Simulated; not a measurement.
All numbers below come from DFT PBE, scalar-relativistic, plane waves, PAW. All cells share a 420 eV cutoff and Γ-centred k meshes spaced at most about 0.3 Å⁻¹ (2π included). No spin polarisation.

All energies are static (0 K, no zero-point motion).

**Question.** Order these relaxed structures of PdPt₃Se₈ by energy, lowest first, with the energy over the lowest of them.
A.

Space group P-1 (No. 2). a = 5.751 Å, b = 5.914 Å, c = 9.334 Å, α = 89.64°, β = 89.77°, γ = 89.97°
```
atom  site  symmetry       x       y       z
  Pd    1e        -1  0.5000  0.5000  0.0000
  Pt    1a        -1  0.0000  0.0000  0.0000
  Pt    1f        -1  0.5000  0.0000  0.5000
  Pt    1g        -1  0.0000  0.5000  0.5000
  Se    2i         1  0.8865  0.1210  0.5800
  Se    2i         1  0.6126  0.8792  0.0795
  Se    2i         1  0.3875  0.3789  0.4200
  Se    2i         1  0.1108  0.6223  0.9198
```

B.

Space group P-3m1 (No. 164). a = 7.501 Å, b = 7.501 Å, c = 6.282 Å, α = 90.00°, β = 90.00°, γ = 120.00°
```json
{"atom": "Pd", "site": "1a", "symmetry": "-3m.", "x": "0.0000", "y": "0.0000", "z": "0.0000"}
{"atom": "Pt", "site": "3e", "symmetry": ".2/m.", "x": "0.0000", "y": "0.5000", "z": "0.0000"}
{"atom": "Se", "site": "2d", "symmetry": "3m.", "x": "0.3333", "y": "0.6667", "z": "0.7917"}
{"atom": "Se", "site": "6i", "symmetry": ".m.", "x": "0.3342", "y": "0.1671", "z": "0.7921"}
```

**Answer.** B (0 meV/atom), A (66 meV/atom). Counting Se atoms around Pd and Pt (those within 1.25 times the shortest such distance or 1.15 times the sum of covalent radii): B has Pd 6, Pt 6; A has Pd 4, Pt 4. A holds Se–Se pairs (shortest 2.43 Å); in B the shortest Se–Se distance is 3.39 Å. Both come from invented guesses.

Weakly bound directions are ill-defined at this level, which has no dispersion term (P-3m1, P-1), and this can change margins and order among such cells. Spin–orbit coupling, which can matter for Pt, is left out. Cells relaxed within their symmetry can be saddle points. Some candidate types were left out of the draw beforehand, so a known form may be missing.
